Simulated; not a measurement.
Level of theory: DFT PBE, scalar-relativistic, plane waves, PAW. Settings: cutoff 420 eV, Γ-centred meshes spaced at most about 0.3 Å⁻¹, and about 0.25 Å⁻¹ or finer for metals (2π included), Gaussian smearing. No spin polarisation.

Temperature and zero-point effects are left out.

Compare these two cells of ScSi5, each relaxed at this level.

A.

```xyz
12
Lattice="6.9832 0.0000 0.0000 0.0000 6.9832 0.0000 0.0000 0.0000 4.4118" Properties=species:S:1:pos:R:3 pbc="T T T"
Sc    3.4916    0.0000    0.5403
Sc    0.0000    3.4916    3.8716
Si    0.0000    5.2456    1.6579
Si    0.0000    1.7376    1.6579
Si    5.2292    3.4916    1.6579
Si    1.7540    3.4916    1.6579
Si    3.4916    1.7540    2.7539
Si    3.4916    5.2292    2.7539
Si    5.2456    0.0000    2.7539
Si    1.7376    0.0000    2.7539
Si    0.0000    0.0000    0.0000
Si    3.4916    3.4916    0.0000
```

B.

```xyz
6
Lattice="5.1436 0.0000 0.0000 0.0000 5.1436 0.0000 0.0000 0.0000 5.1576" Properties=species:S:1:pos:R:3 pbc="T T T"
Sc    2.5718    2.5718    2.5788
Si    0.0000    1.4328    3.3137
Si    1.4328    0.0000    1.8438
Si    3.7108    0.0000    1.8438
Si    0.0000    3.7108    3.3137
Si    0.0000    0.0000    0.0000
```

Question: Which is lower in energy, and by how much?

Answer: A is lower, by 88 meV/atom. A has space group P4/nmm (No. 129), 17.9 Å³/atom and no gap on its mesh; B has space group P-4m2 (No. 115), 22.7 Å³/atom and no gap. A holds Si–Si nets (shortest 2.40 Å); B holds Si–Si bonds in all directions (shortest 2.28 Å). The denser one is the lower, and pressure would at first widen the difference. Even the lower one lies +0.10 eV/atom against the reference forms of the elements (uncorrected), so neither is stable at this level. In A, around Sc lie 8 Si at 2.81–2.82 Å; Si on a site of symmetry m is surrounded by 3 Si at 2.40–2.48 Å, 2 Si at 2.69 Å and 2 Sc at 2.81–2.82 Å; Si on a site of symmetry -4m2 has 4 Si at 2.40 Å. In B, around Sc lie 8 Si at 2.91 Å; around Si on a site of symmetry m lie 2 Si at 2.28–2.34 Å, 2 Si at 2.50 Å, 1 Si at 2.87 Å and 2 Sc at 2.91 Å; Si on a site of symmetry -4m2 has 4 Si at 2.34 Å. Both come from invented guesses.

Cells relaxed within their symmetry can be saddle points.
